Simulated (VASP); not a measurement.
# MnSn2 (I4/mmm) in VASP: single point with PBE

Aim: the single point of MnSn2 with PBE.

Program: VASP 6.6.1. These are calculated values, not measurements. Logs are shortened: lines on timing, memory, paths and dates and some standing lists are left out, and cuts for length are marked.

### Step 1. The structure

It takes space group I4/mmm (No. 139, tetragonal). The conventional cell has a = 3.635 Å, b = 3.635 Å, c = 8.916 Å, α = 90.00°, β = 90.00°, γ = 90.00°. Mn (site symmetry 4/mmm) has 10 Sn at 2.96 to 2.99 Å as nearest neighbours. Around Sn (site symmetry 4mm) lie 5 Sn at 2.94 to 2.98 Å and 5 Mn at 2.96 to 2.99 Å.

The cell was built by a generator and needn't be a form met in nature.

### Step 2. Single point, PBE, collinear spin, typed start

File INCAR:

```
SYSTEM = MnSn2
PREC = Accurate
ENCUT = 520
EDIFF = 1E-7
ISMEAR = 0
SIGMA = 0.1
LREAL = .FALSE.
LASPH = .TRUE.
NELM = 150
ALGO = Normal
ISIF = 2
LWAVE = .FALSE.
LCHARG = .FALSE.
ISPIN = 2
MAGMOM = 4 0 0
LORBIT = 11
LMAXMIX = 4
GGA = PE
NBANDS = 32
```

File KPOINTS:

```
Automatic mesh
0
G
  8 8 8
  0 0 0
```

File POSCAR:

```
MnSn2
1.0
   -1.8172948218      1.8172948218      4.4580513597
    1.8172948218     -1.8172948218      4.4580513597
    1.8172948218      1.8172948218     -4.4580513597
Mn Sn
1 2
Direct
    0.0000000000      0.0000000000      0.0000000000
    0.6650000000      0.6650000000      0.0000000000
    0.3350000000      0.3350000000      0.0000000000
```

Potentials or basis: VASP PAW PBE potentials, release 64 (Mn_pv, Sn_d).

Started as:

```sh
cat potpaw_PBE.64/Mn_pv/POTCAR potpaw_PBE.64/Sn_d/POTCAR > POTCAR
mpirun -np 1 vasp_std > vasp.out
```

OUTCAR:

```text
SYSTEM = MnSn2
   PREC = Accurate
   ENCUT = 520
   EDIFF = 1E-7
   ISMEAR = 0
   LREAL = .FALSE.
   LASPH = .TRUE.
   NELM = 150
   ISIF = 2
   ISPIN = 2
   LORBIT = 11
   GGA = PE

 ion  position               nearest neighbor table
   1  0.000  0.000  0.000-   2 2.96   2 2.96   2 2.96   3 2.96   2 2.96   3 2.96   3 2.96   3 2.96
                             2 2.99   3 2.99
   2  0.665  0.665  0.000-   3 2.94   1 2.96   1 2.96   1 2.96   1 2.96   3 2.98   3 2.98   3 2.98
                             3 2.98   1 2.99
   3  0.335  0.335  0.000-   2 2.94   1 2.96   1 2.96   1 2.96   1 2.96   2 2.98   2 2.98   2 2.98
                             2 2.98   1 2.99

  LATTYP: Found a body centered tetragonal cell.
 ALAT       =     3.6345896436
 C/A-ratio  =     2.4531250000

  Lattice vectors:

 A1 = (  -1.8172948218,   1.8172948218,   4.4580513597)
 A2 = (   1.8172948218,  -1.8172948218,   4.4580513597)
 A3 = (   1.8172948218,   1.8172948218,  -4.4580513597)

Analysis of symmetry for initial positions (statically):
=====================================================================
 Subroutine PRICEL returns:
 Original cell was already a primitive cell.

 Routine SETGRP: Setting up the symmetry group for a
 body centered tetragonal supercell.

 Subroutine GETGRP returns: Found 16 space group operations
 (whereof 16 operations were pure point group operations)
 out of a pool of 16 trial point group operations.

The static configuration has the point symmetry D_4h.

Analysis of symmetry for dynamics (positions and initial velocities):
=====================================================================
 Subroutine PRICEL returns:
 Original cell was already a primitive cell.

 Routine SETGRP: Setting up the symmetry group for a
 body centered tetragonal supercell.

 Subroutine GETGRP returns: Found 16 space group operations
 (whereof 16 operations were pure point group operations)
 out of a pool of 16 trial point group operations.

The dynamic configuration has the point symmetry D_4h.

Analysis of structural, dynamic, and magnetic symmetry:
=====================================================================
 Subroutine PRICEL returns:
 Original cell was already a primitive cell.

 Routine SETGRP: Setting up the symmetry group for a
 body centered tetragonal supercell.

 Subroutine GETGRP returns: Found 16 space group operations
 (whereof 16 operations were pure point group operations)
 out of a pool of 16 trial point group operations.

The overall configuration has the point symmetry D_4h.

 Subroutine INISYM returns: Found 16 space group operations
 (whereof 16 operations are pure point group operations),
 and found     1 'primitive' translations

----------------------------------------------------------------------------------------

                                     Primitive cell

  volume of cell :      58.8919

  direct lattice vectors                    reciprocal lattice vectors
    -1.817294822  1.817294822  4.458051360     0.000000000  0.275134224  0.112156626
     1.817294822 -1.817294822  4.458051360     0.275134224  0.000000000  0.112156626
     1.817294822  1.817294822 -4.458051360     0.275134224  0.275134224  0.000000000

  length of vectors
     5.145808281  5.145808281  5.145808281     0.297116055  0.297116055  0.389098551

  position of ions in fractional coordinates (direct lattice)
     0.000000000  0.000000000  0.000000000
     0.665000000  0.665000000  0.000000000
     0.335000000  0.335000000  0.000000000

  ion indices of the primitive-cell ions
   primitive index   ion index
                 1           1
                 2           2
                 3           3

----------------------------------------------------------------------------------------

 KPOINTS: Automatic mesh

Automatic generation of k-mesh.
 Grid dimensions read from file:
 generate k-points for:    8    8    8

 Generating k-lattice:

  Cartesian coordinates                     Fractional coordinates (reciprocal lattice)
     0.000000000  0.034391778  0.014019578     0.125000000 -0.000000000  0.000000000
     0.034391778  0.000000000  0.014019578    -0.000000000  0.125000000  0.000000000
     0.034391778  0.034391778  0.000000000     0.000000000  0.000000000  0.125000000

  Length of vectors
     0.037139507  0.037139507  0.048637319

  Shift w.r.t. Gamma in fractional coordinates (k-lattice)
     0.000000000  0.000000000  0.000000000

 Subroutine IBZKPT returns following result:
 ===========================================

 Found     59 irreducible k-points:

 Following reciprocal coordinates:
            Coordinates               Weight
  0.000000  0.000000  0.000000      1.000000
  0.125000  0.000000  0.000000      8.000000
  0.250000  0.000000  0.000000      8.000000
  0.375000  0.000000 -0.000000      8.000000
  0.500000  0.000000  0.000000      4.000000
  0.125000  0.125000  0.000000      8.000000
[... 16 lines left out ...]
  0.250000  0.125000  0.125000     16.000000
  0.375000  0.125000  0.125000      8.000000
 [... further k-points ...]
   k-points           NKPTS =     59   k-points in BZ     NKDIM =     59   number of bands    NBANDS=     32
   number of dos      NEDOS =    301   number of ions     NIONS =      3
   total plane-waves  NPLWV =  64000
   dimension x,y,z NGX =    40 NGY =   40 NGZ =   40
   dimension x,y,z NGXF=    80 NGYF=   80 NGZF=   80
   ions per type =               1   2
   NGX,Y,Z   is equivalent  to a cutoff of  12.92, 12.92, 12.92 a.u.
   NGXF,Y,Z  is equivalent  to a cutoff of  25.85, 25.85, 25.85 a.u.
 SYSTEM =  MnSn2
   PREC   = accura    normal or accurate (medium, high low for compatibility)
   ISTART =      0    job   : 0-new  1-cont  2-samecut
   ICHARG =      2    charge: 1-file 2-atom 10-const
   ISPIN  =      2    spin polarized calculation?
   LNONCOLLINEAR =      F non collinear calculations
   LSORBIT =      F    spin-orbit coupling
   LASPH  =      T    aspherical Exc in radial PAW
   ENCUT  =  520.0 eV  38.22 Ry    6.18 a.u.   9.57  9.57  9.57*2*pi/ulx,y,z
   NELM   =    150;   NELMIN=  2; NELMDL= -5     # of ELM steps
   EDIFF  = 0.1E-06   stopping-criterion for ELM
   LREAL  =      F    real-space projection
   EDIFFG = 0.1E-05   stopping-criterion for IOM
   NSW    =      0    number of steps for IOM
   IBRION =     -1    ionic relax: 0-MD 1-quasi-New 2-CG
   NFREE  =      0    steps in history (QN), initial steepest desc. (CG)
   ISIF   =      2    stress and relaxation
   ISYM   =      2    0-nonsym 1-usesym 2-fastsym
   POTIM  = 0.5000    time-step for ionic-motion
   TEBEG  =    0.0;   TEEND  =   0.0 temperature during run
   PSTRESS=    0.0 pullay stress
   NELECT =      41.0000    total number of electrons
   NUPDOWN=      -1.0000    fix difference up-down
   EMIN   =  10.00;   EMAX   =-10.00  energy-range for DOS
   EFERMI =   0.00;   METHOD = LEGACY
   ISMEAR =     0;   SIGMA  =   0.10  broadening in eV -4-tet -1-fermi 0-gaus
   EFERMI_NEDOS =   21; number of points for ismear=-14 and -15
   IALGO  =     38    algorithm
   IMIX   =      4    mixing-type and parameters
     AMIX     =   0.40;   BMIX     =  1.00
     AMIX_MAG =   1.60;   BMIX_MAG =  1.00
  volume/ion in A,a.u.               =      19.63       132.47
  Fermi-wavevector in a.u.,A,eV,Ry     =   1.450945  2.741888 28.643533  2.105240
  Thomas-Fermi vector in A             =   2.568498
   LORBIT       =     11    0 simple, 1 ext, 2 COOP (PROOUT), +10 PAW based schemes
   GGA     = PE    functional components
   LHFCALC =     F    Hartree Fock is set to
   AEXX    =    0.0000 exact exchange contribution
   IVDW    =     0    specifies the selected vdW correction
   LEPSILON=     F    determine dielectric tensor
   LRPA    =     F    only Hartree local field effects (RPA)
 spin polarized calculation
 Gauss-broadening in eV      SIGMA  =   0.10
  energy-cutoff  :      520.00
  volume of cell :       58.89
 maximum number of plane-waves:      1621
 NGX is ok and might be reduce to    40
   NGX = 19   NGY = 19   NGZ = 19

 number of electron      41.0000001 magnetization       2.7086203

 Free energy of the ion-electron system (eV)
  ---------------------------------------------------
  ext. energy  EPLUGINS =         0.00000000
  ---------------------------------------------------
  free energy    TOTEN  =       -15.74472741 eV

  energy without entropy =      -15.73406633  energy(sigma->0) =      -15.73939687

 E-fermi :   9.8512     XC(G=0): -11.5555

 val. band max:        9.8465677155   @ k =  -0.2500  -0.2500   0.1250
 cond. band min:       9.8537193506   @ k =  -0.2500   0.1250   0.0000
 fundamental gap:      0.0071516352
 Fermi energy:         9.8511558607

 spin component 1

 k-point     1 :       0.0000    0.0000    0.0000
  band No.  band energies     occupation
      1     -39.4161      1.00000
      2     -39.4049      1.00000
      3     -39.4049      1.00000
      4     -11.6706      1.00000
      5     -11.6696      1.00000
      6     -11.5937      1.00000
[... 829 lines left out ...]
     31      22.2501      0.00000
     32      22.4162      0.00000

 [... further k-points ...]

 spin component 2

 k-point     1 :       0.0000    0.0000    0.0000
  band No.  band energies     occupation
      1     -36.2096      1.00000
      2     -36.1746      1.00000
      3     -36.1746      1.00000
      4     -11.6971      1.00000
      5     -11.6932      1.00000
      6     -11.6165      1.00000
[... 829 lines left out ...]
     31      22.2027      0.00000
     32      22.5474      0.00000

 [... further k-points ...]

------------------------ aborting loop because EDIFF is reached ----------------------------------------

  FORCE on cell =-STRESS in cart. coord.  units (eV):
  Direction    XX          YY          ZZ          XY          YZ          ZX
  --------------------------------------------------------------------------------------
  -------------------------------------------------------------------------------------
  Total        2.0428584      2.0428584      2.1070245      0.0000000      0.0000000      0.0000000
  in kB       55.5767325     55.5767325     57.3223966      0.0000000      0.0000000      0.0000000
  external PRESSURE =      56.1586206 kB  Pullay stress =       0.0000000 kB

 VOLUME and BASIS-vectors are now :
 -----------------------------------------------------------------------------
  energy-cutoff  :      520.00
  volume of cell :       58.89
      direct lattice vectors                 reciprocal lattice vectors
    -1.817294822  1.817294822  4.458051360     0.000000000  0.275134224  0.112156626
     1.817294822 -1.817294822  4.458051360     0.275134224  0.000000000  0.112156626
     1.817294822  1.817294822 -4.458051360     0.275134224  0.275134224  0.000000000

 POSITION                                       TOTAL-FORCE (eV/Angst)
 -----------------------------------------------------------------------------------
      0.00000      0.00000      0.00000         0.000000      0.000000     -0.000000
      0.00000      0.00000      5.92921        -0.000000     -0.000000     -0.786610
      0.00000      0.00000      2.98689         0.000000      0.000000      0.786610
 -----------------------------------------------------------------------------------
    total drift:                               -0.000000     -0.000000      0.000000

  FREE ENERGIE OF THE ION-ELECTRON SYSTEM (eV)
  ---------------------------------------------------
  free  energy   TOTEN  =       -15.7447274111 eV

  energy  without entropy=      -15.7340663292  energy(sigma->0) =      -15.73939687

 total charge

# of ion       s       p       d       tot
------------------------------------------
    1        0.231   6.167   5.114  11.512
    2        1.203   1.140  10.029  12.372
    3        1.203   1.140  10.029  12.372
--------------------------------------------------
tot          2.636   8.446  25.173  36.255

 magnetization (x)

# of ion       s       p       d       tot
------------------------------------------
    1        0.018   0.003   3.028   3.049
    2        0.008  -0.115  -0.012  -0.119
    3        0.008  -0.115  -0.012  -0.119
--------------------------------------------------
tot          0.035  -0.228   3.005   2.812
```

It took 6 min on 1 thread of AMD EPYC 7R13 (Zen 3), shared host; peak memory 0.36 GiB.

What came out:

| Item | Value |
| --- | --- |
| Free energy | -15.7447 eV |
| Pressure | 5.6 GPa |
| Largest force | 0.787 eV/Å |
| Band gap on the k mesh | none (metal or under the smearing width) |
| Net moment | 2.71 μB per cell |
| Site moments | Mn +3.05; Sn -0.12 μB |
| Valence electrons inside the program's atomic spheres | Mn 11.51; Sn 12.37 |

Forces on the atoms (eV/Å):
```
Mn   0.000  0.000  0.000
Sn   0.000  0.000 -0.787
Sn   0.000  0.000  0.787
```

Stress tensor (GPa, compression positive):
```
5.56 0.00 0.00
0.00 5.56 0.00
0.00 0.00 5.73
```

Levels at points of the mesh, in eV from the Fermi level:
Spin up:
```csv
k point,band 18,band 19,band 20,band 21,band 22,band 23,band 24,band 25,band 26,band 27
"(0.00, 0.00, 0.00)",-2.39,-2.39,-1.64,-0.24,1.99,1.99,2.07,3.24,3.24,5.03
"(0.50, 0.00, 0.00)",-2.36,-2.25,-1.82,-1.38,-0.46,3.73,3.78,4.26,5.29,5.80
"(0.50, 0.50, 0.00)",-3.29,-2.46,-1.44,-1.35,-1.07,-0.33,0.16,2.75,3.80,4.58
"(0.50, 0.50, 0.50)",-1.91,-1.91,-1.64,-0.42,-0.42,1.83,4.95,5.02,7.71,8.07
```
Spin down:
```
           k point  band 17  band 18  band 19  band 20  band 21  band 22
(0.00, 0.00, 0.00)    -0.79    -0.79    -0.10     0.97     2.07     2.10
(0.50, 0.00, 0.00)    -3.17    -0.33    -0.17     0.84     1.58     1.92
(0.50, 0.50, 0.00)    -4.30    -2.61    -1.39    -0.52     1.59     1.69
(0.50, 0.50, 0.50)    -0.51    -0.25    -0.24     0.67     0.67     0.96
```
